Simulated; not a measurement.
The calculation used an electronic-structure code, DFT PBE, scalar-relativistic, plane waves, PAW. All cells share a 420 eV cutoff and Γ-centred k meshes spaced about 0.3 Å⁻¹ or finer (0.25 for metals, 2π included). No spin polarisation.

Relaxed structures of HfHCl3, with energies over the first row. Coordination counts Cl or H atoms around Hf (for each partner element, those within 1.25 times its shortest distance or 1.15 times the sum of covalent radii, where it is the nearest in units of that sum or under 1.3; a plus sign parts groups by distance over the sum of covalent radii).

```csv
#,form,sites,V (Å³/atom),coordination,ΔE (meV/atom)
1,Pc,"Hf 2a; H 2a; Cl 2a, 2a, 2a",35.6,Hf 6,0
2,P-1,"Hf 2i; H 2i; Cl 2i, 2i, 2i",31.9,Hf 6,1
3,P6_3/m,Hf 2c; H 2d; Cl 6h,37.4,Hf 3+2,54
```

A further structure, relaxed alike:

```cif
data_structure
_symmetry_space_group_name_H-M 'P 1'
_symmetry_Int_Tables_number 1
_cell_length_a 8.2277
_cell_length_b 8.2277
_cell_length_c 8.2277
_cell_angle_alpha 152.097
_cell_angle_beta 144.299
_cell_angle_gamma 45.908
_cell_volume 151.62
loop_
_atom_site_label
_atom_site_type_symbol
_atom_site_fract_x
_atom_site_fract_y
_atom_site_fract_z
_atom_site_occupancy
Hf1 Hf 0.00000 0.00000 0.00000 1
H1 H 0.00000 0.50000 0.50000 1
Cl1 Cl 0.84521 0.84521 0.00000 1
Cl2 Cl 0.15479 0.15479 0.00000 1
Cl3 Cl 0.50000 0.00000 0.50000 1
```

Task: Where does it fall in the ranking, and at what energy?

Result: It is the highest, 116 meV/atom above row 1, with space group Immm (No. 71) and 30.3 Å³/atom. Counting Cl or H atoms around Hf, this cell and row 1 both have Hf 6. Hf has 2 H at 1.98 Å, 2 Cl at 2.35 Å and 2 Cl at 2.52 Å; H has 2 Hf at 1.98 Å; Cl on a site of symmetry mm2 is surrounded by 1 Hf at 2.35 Å; around Cl on a site of symmetry mmm lie 2 Hf at 2.52 Å.

Weakly bound directions are ill-defined at this level, which has no dispersion term (Pc, P-1, P6_3/m, Immm), and this can change margins and order among such cells. These runs have no spin–orbit coupling, which can matter for Hf. With hydrogen, zero-point motion can shift such differences by 10 meV/atom or more. With atoms moved at random, row 1, row 2 and row 3 came back. The further cell had no clear such test and can be a saddle point.

Wall times, where recorded: PBE cell relaxation (4 runs, 5 to 10 atoms), 19 s to 13 min each on one thread; PBE phonon run, 8.7 min on 3 threads. They ran on Intel Xeon 6975P-C (Granite Rapids). Launch command of the longest: `dft run input.yaml --threads 1 --pin off --max-ram 2560MiB --backend cpu --events-out ev --progress --plain --runs-dir out`. Each time covers all that its run computed. The hosts were shared with other jobs. The program was a development build.
